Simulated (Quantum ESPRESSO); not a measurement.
TiAs:

```
CELL_PARAMETERS angstrom
0.00000 2.88157 2.88157
2.88157 0.00000 2.88157
2.88157 2.88157 0.00000
ATOMIC_POSITIONS crystal
Ti 0.00000 0.00000 0.00000
As 0.75000 0.75000 0.75000
```

The cell was built by a generator and needn't be a form met in nature.

Base run:

| Item | Value |
| --- | --- |
| Program | Quantum ESPRESSO 7.5 |
| Functional | PBE |
| Potentials or basis | SSSP 1.3 efficiency PBE |
| Cutoff | 748 eV |
| Density cutoff | 5987 eV |
| k mesh | 8 × 8 × 8 |
| Occupations | fermi-dirac, width 0.05 eV |
| Spin | no spin polarisation |
| Hubbard terms | Ti d U = 5 eV |

Its results: band gap on the k mesh none (metal or under the smearing width); pressure 3.9 GPa.

Task: The run is repeated on the same cell with these changes: hubbard terms from Ti d U = 5 eV to Ti d U = 6 eV. What comes out?

Result: Band gap on the k mesh none (metal or under the smearing width); pressure 4.7 GPa.

Caveats: U without spin polarisation on a metal has little footing; the U is typed as a test and isn't derived for this compound.

Timing: of two timed runs behind this (PBE+U single point; inputs of 2 atoms), the shorter took 34 s of wall time and the longer 38 s, on one thread of Arm Neoverse V1. Launch command: `OMP_NUM_THREADS=1 pw.x -in pw.in > pw.out`. The hosts were shared, so the times are rough.
